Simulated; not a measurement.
A relaxed cell of CuSn2 is given with its symmetry left out. The cell was found from a structure generator's guess, not taken from experiment.

Method: DFT PBE, scalar-relativistic, plane waves, PAW. Cutoff 420 eV, Γ-centred mesh, Gaussian smearing, no spin polarisation.

```
Cu Sn
1.0
     3.64992    0.00000    0.00000
    -1.82496    3.16092    0.00000
     0.00000    0.00000   13.30812
Cu Sn
2 4
Cartesian
  0.0000 2.1073 3.6556
  1.8250 1.0536 9.6525
  0.0000 0.0000 8.1098
  1.8250 1.0536 12.2272
  0.0000 0.0000 5.1984
  0.0000 2.1073 1.0809
```

The zero of energy is the elements' standard structures at the same level; no fitted shifts are applied. The references include grey tin.

Task: Find its symmetry and describe it.

Result: P-3m1 (No. 164). Conventional cell: a = 3.650 Å, c = 13.308 Å. Cu has 4 Sn at 2.57–2.61 Å; Sn on its first site is surrounded by 3 Cu at 2.61 Å and 1 Sn at 2.91 Å; Sn on its second site has 1 Cu at 2.57 Å and 3 Sn at 3.02 Å.

Task: How far does it lie from the elements in energy?

Result: +0.26 eV/atom. A positive value: parting into the elements would lower its energy.

Task: Is it a metal?

Result: Yes, bands cross the Fermi level on the 12×12×4 mesh.

The last run used a 12×12×4 mesh (in the run's order of axes) for its 6-atom cell and Gaussian smearing of 0.10 eV. A structure relaxed within its symmetry needn't be a true minimum. Another cell of CuSn2 relaxed alike, in P-6m2, lies 102 meV/atom lower, so this cell isn't the stable form at this level.

Wall times with 6 atoms in the input, where recorded: PBE single point, 3.1 s; PBE cell relaxation (3 runs), 79 s to 2.3 min each. They ran on one thread of Intel Xeon 6975P-C (Granite Rapids). Launch command: `dft run input.yaml --threads 1 --pin off --max-ram 2560MiB --backend cpu --events-out ev --progress --plain --runs-dir out`. The times give a sense of scale, and aren't a controlled comparison. The hosts were shared, and the program was a development build.
